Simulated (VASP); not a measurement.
## AlP in VASP: convergence with ENAUG

The system is AlP.

```
CELL_PARAMETERS angstrom
3.55923 0.00000 0.00000
0.00000 3.55923 0.00000
0.00000 0.00000 3.55923
ATOMIC_POSITIONS crystal
Al 0.49979 0.50292 0.49838
P 0.00217 0.99998 0.00479
```

The cell was built by a generator and needn't be a form met in nature.

The cell isn't the ideal one: atoms moved at random, drawn with an rms of 0.02 Å.

```yaml
Program: VASP 6.6.1
Task: single point
Functional: LDA
Potentials_or_basis: VASP PAW LDA potentials, release 64 (Al, P)
Cutoff: 520 eV
k_mesh: 6 × 6 × 6
Occupations: gaussian, width 0.02 eV
Spin: no spin polarisation
```

These are the settings of the first run; the series varies ENAUG, with any setting tied to it.

Hardware: 1 thread of Intel(R) Xeon(R) 6975P-C (Granite Rapids), with other jobs on the host.

```
ENAUG  energy less the tightest run, at zero smearing (meV/atom)  SCF cycles  CPU time (s)  peak memory (GiB)
  300                                                       0.13          12           7.4               0.14
  400                                                       0.06          12           7.3               0.14
  500                                                       0.00          12           7.3               0.15
  700                                                       0.01          12           7.3               0.15
  900                                                      -0.01          12           7.4               0.15
 1200                                                       0.00          12           7.4               0.15
 1600                                                       0.00          12           7.4               0.16
```

Against the tightest run, the energy stays within 1 meV/atom from 300 on. The tightest run that finished is the yardstick and may itself not be fully converged.
